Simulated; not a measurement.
Input and output of a single-point calculation on ZnSnN2, ordered on the rocksalt lattice (P4/mmm) with 4 atoms a cell (a plane-wave code, r2SCAN+rVV10). The geometry is the r2SCAN+rVV10 minimum.

```yaml
crystal:
  lattice:
    - [3.1957708685, 0.0, 0.0]
    - [0.0, 3.1957708685, 0.0]
    - [0.0, 0.0, 4.3083206526]
  atoms:
    - { symbol: Zn, position: [0.0, 0.0, 0.0] }
    - { symbol: "N", position: [0.0, 0.0, 0.5] }
    - { symbol: Sn, position: [0.5, 0.5, 0.5] }
    - { symbol: "N", position: [0.5, 0.5, 0.0] }
kpoints:
  mp_grid: { grid: [10, 10, 6] }
  band_path:
    path:
      - [0.0, 0.0, 0.0]
      - [0.0, 0.5, 0.0]
      - [0.5, 0.5, 0.0]
      - [0.0, 0.0, 0.5]
      - [0.0, 0.5, 0.5]
      - [0.5, 0.5, 0.5]
    npoints: 1
hamiltonian:
  xc: r2scan
  dispersion: rvv10
scf:
  occupations: { method: fermi_dirac, width: 0.03 }
  n_extra_bands: 5
output:
  forces: true
  stress: true
  eigenvalues: true
  write_density: true
  write_potential: true
  elf: true
  volumetric_format: npy
```

In the abridged output below, numbers in square brackets stand for lines, or ends of lines, that were taken out.
```
scf.n_extra_bands = 5 over 18 filled bands (N_el = 36.0): the run solves 23 bands
Pseudopotential: Zn, paw, valence charge 12, recommended cutoff 500 eV (meta_gga)
Pseudopotential: N, paw, valence charge 5, recommended cutoff 500 eV (meta_gga)
Pseudopotential: Sn, paw, valence charge 14, recommended cutoff 500 eV (meta_gga)
Functional definition: r2SCAN+rVV10
Crystal: 4 atoms, lattice volume = 44.001 Å³
Basis set: ecut = 500 eV, 1107 PW (Γ)
Symmetry: 16 space group operations
Space group: P4/mmm (ITA 123)
k-points: 84 of 600
rVV10 density: all electrons in the spheres
Free energy (F): -10129.629077 eV
Internal energy: -10129.626206 eV  (E = F + TS)
E sigma→0 (E₀):  -10129.627642 eV
Entropy (-TS):   -0.002871 eV (-0.718 meV/atom)
[1]
--- Forces (eV/Å), atoms counted from 1 ---
  atom   1  Zn      0.00000      0.00000      0.00000
  atom   2  N       0.00000      0.00000      0.00000
  atom   3  Sn      0.00000      0.00000      0.00000
  atom   4  N       0.00000      0.00000      0.00000
--- Stress (GPa, compression-positive) ---
[2]
--- Band table (eV; the first three rows and the last of 84) ---
[3]
```

The rows of the band table are 0: (0, 0, 0) = Γ, 1: (0, 0, 1/6), 2: (0, 0, 1/3), 83: (-1/2, -1/2, -1/2) = A.

**Question.** Fill in the blanks. They hold the stress, the Fermi energy and the band table.

**Answer.**
```
[1]
Fermi energy:    13.664980 eV
[2]
       -0.173991       0.000000       0.000000
        0.000000      -0.173991       0.000000
        0.000000       0.000000      -0.213418
  P = ⅓ Tr σ = -0.1871 GPa (-1.871 kbar)
[3]
  k-point 0: bands = […, 8.0689, 9.3576, 9.3576, 11.8027, 12.2328, 12.5528, 12.5528, 16.0700, 20.6929, 24.2446, …]
  k-point 1: bands = […, 8.3092, 9.5647, 9.5647, 10.8483, 12.4689, 12.4689, 13.5479, 16.7527, 20.8312, 23.8299, …]
  k-point 2: bands = […, 8.1838, 9.9911, 9.9911, 10.4237, 12.2524, 12.2524, 15.4785, 18.2736, 21.2020, 22.6308, …]
  k-point 83: bands = […, 8.2405, 8.3878, 8.3878, 9.4133, 9.4133, 10.3424, 17.5380, 20.1755, 21.9405, 21.9405, …]
```
The trailing digits, and the zero of the energies, depend on the potentials and thresholds.

Command: `dft run input.yaml --threads 2 --pin off --max-ram 2211MiB --backend cpu --events-out ev --progress --plain --runs-dir out`.

**Question.** It took 12 s on 2 threads of Arm Neoverse V1, on a shared host. What peak of host memory did it reach?

**Answer.** About 0.52 GiB.

Values at 0 K without nuclear motion; spin polarisation is off, and the phase may be a hypothetical one.

No spin-orbit coupling is included; it can move band edges with weight on the heavy atoms by tenths of an eV.
